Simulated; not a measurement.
The calculation used DFT PBE, scalar-relativistic, plane waves, PAW. All cells share a 420 eV cutoff and Γ-centred k meshes spaced at most about 0.3 Å⁻¹ (about 0.25 or finer for metals, 2π included). No spin polarisation in the final relaxations.

Temperature and zero-point effects are left out. All come from trial cells, and lower structures may exist.

Question: These unrelaxed guesses for InGa₃As₂ are each relaxed within their symmetry. Order them by the energy at which they end, lowest first.
A.

Space group P4/mmm (No. 123). a = 3.434 Å, b = 3.434 Å, c = 10.268 Å, α = 90.00°, β = 90.00°, γ = 90.00°
| atom | site | symmetry | x | y | z |
| --- | --- | --- | --- | --- | --- |
| In | 1a | 4/mmm | 0.0000 | 0.0000 | 0.0000 |
| Ga | 2h | 4mm | 0.5000 | 0.5000 | 0.1837 |
| Ga | 1d | 4/mmm | 0.5000 | 0.5000 | 0.5000 |
| As | 2g | 4mm | 0.0000 | 0.0000 | 0.3343 |

B.

Space group R-3m:H (No. 166). a = 5.705 Å, b = 5.705 Å, c = 14.185 Å, α = 90.00°, β = 90.00°, γ = 120.00°
```tsv
atom	site	symmetry	x	y	z
In	3b	-3m	0.3333	0.6667	0.1667
Ga	9e	.2/m	0.0000	0.5000	0.0000
As	6c	3m	0.6667	0.3333	0.2082
```

C.

Space group P4/mmm (No. 123). a = 4.672 Å, b = 4.672 Å, c = 6.887 Å, α = 90.00°, β = 90.00°, γ = 90.00°
```tsv
atom	site	symmetry	x	y	z
In	1c	4/mmm	0.5000	0.5000	0.0000
Ga	2e	mmm.	0.0000	0.5000	0.5000
Ga	1b	4/mmm	0.0000	0.0000	0.5000
As	2h	4mm	0.5000	0.5000	0.2751
```

D.

Space group Cmmm (No. 65). a = 5.611 Å, b = 9.311 Å, c = 4.486 Å, α = 90.00°, β = 90.00°, γ = 90.00°
| atom | site | symmetry | x | y | z |
| --- | --- | --- | --- | --- | --- |
| In | 2b | mmm | 0.5000 | 0.0000 | 0.0000 |
| Ga | 4i | m2m | 0.5000 | 0.3334 | 0.0000 |
| Ga | 2d | mmm | 0.0000 | 0.0000 | 0.5000 |
| As | 4f | ..2/m | 0.2500 | 0.2500 | 0.5000 |

Answer: A (ends in P4/mmm, 0 meV/atom), D (ends in Cmmm, 29 meV/atom), B (ends in R-3m, 142 meV/atom), C (ends in P4/mmm, 220 meV/atom). Even the lowest end lies +0.11 eV/atom against the elements.

Cells relaxed within their symmetry can be saddle points. Some structure types and database cells were kept out of the candidates from the start, so a known form may be missing.

Cost: 4 of the runs behind this (PBE cell relaxation; inputs of 6 atoms) took 7.2 to 64 min of wall time each, on one thread of Intel Xeon at 2.5 GHz (Skylake/Cascade Lake). Launch command: `dft run input.yaml --threads 1 --pin off --max-ram 2560MiB --backend cpu --events-out ev --progress --plain --runs-dir out`. The hosts were shared, and the program was a development build.
